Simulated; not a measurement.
BaAl4: from a trial structure to a relaxed crystal

Computed with an electronic-structure code, DFT PBE, scalar-relativistic, plane waves, PAW. Cutoff 420 eV, Γ-centred k mesh, Gaussian smearing, no spin polarisation in the final step.

The start puts BaAl4 on the sites of a reported ThBr4 cell (I4_1/amd, No. 141), with Ba in place of Th, Al in place of Br, at a guessed volume.

```yaml
crystal:
  lattice:
    - [-4.16287, 4.16287, 3.71167]
    - [4.16287, -4.16287, 3.71167]
    - [4.16287, 4.16287, -3.71167]
  atoms:
    - { symbol: Ba, position: [0.00000, 0.00000, 0.00000] }
    - { symbol: Ba, position: [0.75000, 0.25000, 0.50000] }
    - { symbol: Al, position: [0.23200, 0.92100, 0.31100] }
    - { symbol: Al, position: [0.67100, 0.86000, 0.18900] }
    - { symbol: Al, position: [0.61000, 0.92100, 0.68900] }
    - { symbol: Al, position: [0.67100, 0.48200, 0.81100] }
    - { symbol: Al, position: [0.51800, 0.32900, 0.18900] }
    - { symbol: Al, position: [0.07900, 0.76800, 0.68900] }
    - { symbol: Al, position: [0.14000, 0.32900, 0.81100] }
    - { symbol: Al, position: [0.07900, 0.39000, 0.31100] }
```

Cell and atoms relax at zero pressure; the relaxation can't lower the symmetry of the start. After a coarse first stage the cell is made exact in the group found at 0.06 Å.

The zero of energy is the elements' standard structures at the same level; no fitted shifts are applied.

Problem. Describe the relaxed structure.

Solution. It keeps I4_1/amd (No. 141). Conventional cell: a = 8.695 Å, c = 8.702 Å. Ba has 4 Al at 3.24 Å and 4 Al at 3.60 Å; Al has 3 Al at 2.66–2.75 Å.

```xyz
10
Lattice="-4.3475 4.3475 4.3512 4.3475 -4.3475 4.3512 4.3475 4.3475 -4.3512" Properties=species:S:1:pos:R:3 pbc="T T T"
Ba    0.0000    0.0000    0.0000
Ba    0.0000    4.3475    2.1756
Al    4.3475   -1.3277    3.1790
Al    1.3277    0.0000    5.3546
Al    4.3475    1.3277    3.1790
Al    3.0198    4.3475    1.0034
Al    0.0000    1.3277    3.3478
Al    5.6752    0.0000    1.1722
Al    4.3475    3.0198   -1.0034
Al    3.0198    0.0000    1.1722
```

Problem. What are its volume, energy, density and gap?

Solution. The volume per atom is 32.90 Å³, the density is 2.48 g/cm³ and the energy over the elements is 0.61 eV/atom. The gap on the 6×6×6 mesh is 0 eV (a metal).

The final run used a 6×6×6 mesh on its 10-atom cell and 0.10 eV smearing. For metals, differences of a few meV/atom aren't resolved. Symmetry constrained the relaxation, so the result can be a saddle point.

Cost: 3 runs of about 7.9 core-minutes in all, on Intel Xeon Platinum 8259CL (Skylake/Cascade Lake) (shared hosts).